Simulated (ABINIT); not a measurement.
A calculation with ABINIT 10.8.3 (patched build) of NbC (ASE script, structure typed inline):

The input run.py:

```python
import json, os
import numpy as np
from ase.units import GPa
from ase.calculators.abinit import Abinit, AbinitProfile
from ase import Atoms

atoms = Atoms(['Nb', 'C'],
              cell=[[2.79005, 0.0, 0.0], [0.0, 2.79005, 0.0], [0.0, 0.0, 2.79005]],
              scaled_positions=[[0.0, 0.0, 0.0], [0.5, 0.5, 0.5]],
              pbc=True)

profile = AbinitProfile(command='abinit', pp_paths=[os.path.abspath('pseudos')])
params = dict(
    pps='pawxml', xc='PBE',
    ecut=517.0163,
    pawecutdg=1034.0327,
    pawxcdev=0,
    kptopt=1,
    ngkpt=[10, 10, 10],
    nshiftk=1,
    shiftk=[0.0, 0.0, 0.0],
    ixc=11,
    nband=13,
    occopt=3,
    tsmear=0.05,
    nstep=100,
    tolvrs=1e-09,
    prtwf=0,
    prtden=0,
)

atoms.calc = Abinit(profile=profile, directory='run', **params)
energy = atoms.get_potential_energy()
forces = atoms.get_forces()
stress = atoms.get_stress()
print(f'energy {energy:.6f} eV')
print('forces (eV/A)')
print(np.round(forces, 5))
print('stress (GPa, Voigt, tension positive)', np.round(stress / GPa, 4))
json.dump(dict(energy=energy, forces=forces.tolist(), stress=stress.tolist(), cell=atoms.cell.tolist(), frac=atoms.get_scaled_positions(wrap=False).tolist()), open('results.json', 'w'))
```

Potentials or basis: JTH PAW PBE v2.0.

Run with:

```console
$ python run.py
```

The cell was built by a generator and needn't be a form met in nature.

Question: Write the same calculation in another form: native input, structure typed inline.

Answer: As run:

The input run.abi:

```
# Pseudopotentials
pp_dirpath "./"
pseudos "Nb.GGA_PBE-JTH.xml, C.GGA_PBE-JTH.xml"

# Structure
acell 2.79005 2.79005 2.79005 Angstrom
rprim
     1.0000000000     0.0000000000     0.0000000000
     0.0000000000     1.0000000000     0.0000000000
     0.0000000000     0.0000000000     1.0000000000
ntypat 2
znucl 41 6
natom 2
typat 1 2
xred
     0.0000000000     0.0000000000     0.0000000000
     0.5000000000     0.5000000000     0.5000000000

# Plane-wave basis
ecut 517.016339 eV
pawecutdg 38.0
pawxcdev 0

# k points
kptopt 1
ngkpt 10 10 10
nshiftk 1
shiftk 0.0 0.0 0.0

# Exchange and correlation
ixc 11

# Bands and occupations
nband 13
occopt 3
tsmear 0.05 eV

# SCF cycle
nstep 100
tolvrs 1.0e-9

# Output
iomode 3
prtwf 0
prtden 0
prteig 0
prtebands 0
enunit 1
```

Potentials or basis: JTH PAW PBE v2.0.

Launch:

```bash
$ abinit run.abi > log 2>&1
```

Both were run:

|  | ASE script, structure typed inline | native input, structure typed inline |
| --- | --- | --- |
| Pressure | -0.5 GPa | -0.5 GPa |
| Band gap on the k mesh | none (metal or under the smearing width) | none (metal or under the smearing width) |
| Valence electrons inside the program's atomic spheres | Nb 10.21; C 2.32 | Nb 10.21; C 2.32 |

Keys that steer only the numerical path or the files written may differ.

Of two timed runs behind this (PBE single point; inputs of 2 atoms), the shorter took 16 s of wall time and the longer 17 s, on one thread of Arm Neoverse V1. The hosts were shared, so the times are rough.
